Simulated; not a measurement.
**Is this LiPd structure a true minimum?**

The cell was found from a structure generator's guess, not taken from experiment.

Computed with DFT PBE, scalar-relativistic, plane waves, PAW. Plane waves to 420 eV, a k mesh through Γ of 18×18×12 on the computed 2-atom cell and Gaussian smearing (0.10 eV); no spin polarisation.

The cell below (2 atoms, space group P-6m2 (No. 187)) is relaxed within its symmetry.

```
Li Pd
1.0
     2.79823    0.00000    0.00000
    -1.39912    2.42334    0.00000
     0.00000    0.00000    4.16195
Li Pd
1 1
Direct
  0.33333 0.66667 0.50000
  0.00000 0.00000 0.00000
```

For the test a repeat of it with 4 atoms (edges 2.80, 2.80, 8.32 Å) was strained at random (σ = 1.5 % a component), the atoms were moved at random (σ = 0.05 Å), and all was relaxed again on a coarse 12×12×4 mesh (in the run’s order of axes) with 0.20 eV smearing, with no symmetry imposed.

Problem. What happens?

Solution. It returns, within 1 meV/atom of the unmoved cell on that mesh and with the same symmetry when read at 0.1 Å. No instability shows in this cell; modes of other wave vectors, which need another repeat, aren't tested.

Wall-clock times, where recorded: PBE single point (4 atoms), 4.6 s; PBE cell relaxation (2 runs, 2 to 4 atoms), 32 s to 2.4 min each. They ran on one thread of Intel Xeon Platinum 8375C (Ice Lake). The times give a sense of scale, and aren't a controlled comparison. The hosts were shared, so the times are rough. The program was a development build.
